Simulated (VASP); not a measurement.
## VASP inputs for TlBr (distorted rocksalt)

INCAR

```
ISIF = 2
LWAVE = .FALSE.
LCHARG = .FALSE.
LREAL = .FALSE.
NELM = 120
GGA = PE
PREC = Accurate
NSW = 0
SIGMA = 0.02
IBRION = -1
NBANDS = 17
LASPH = .TRUE.
ENCUT = 520
EDIFF = 1E-7
ISMEAR = -1
```

KPOINTS

```
KPOINTS created by Atomic Simulation Environment
0
Gamma
6 6 6
0 0 0
```

POSCAR

```
Tl Br
 1.0000000000000000
    -0.0079000000000000    3.1888999999999998    3.3113999999999999
     3.2749999999999999   -0.0632000000000000    3.3666000000000000
     3.3203999999999998    3.2896000000000001   -0.1086000000000000
 Tl  Br
   1   1
Cartesian
  0.0299984800000000  0.0395498000000000  0.0340399800000000
  3.3187900300000002  3.2073591500000003  3.2482242000000001
```

VASP ran with the recommended PBE PAW datasets (20 valence electrons in the cell).

Task: What does this run give?

Result: gap between bands v and c on the k mesh 1.97 eV; least direct gap on the k mesh 2.09 eV; pressure 1.1 GPa; largest force 0.05 eV/Å.

Cost: the PBE single point behind this (2 atoms in its input) took 2.3 min of wall time on one MPI rank of Intel Xeon Platinum 8488C. Command: `mpirun -np 1 vasp_std`. The host was shared, so the time is rough.
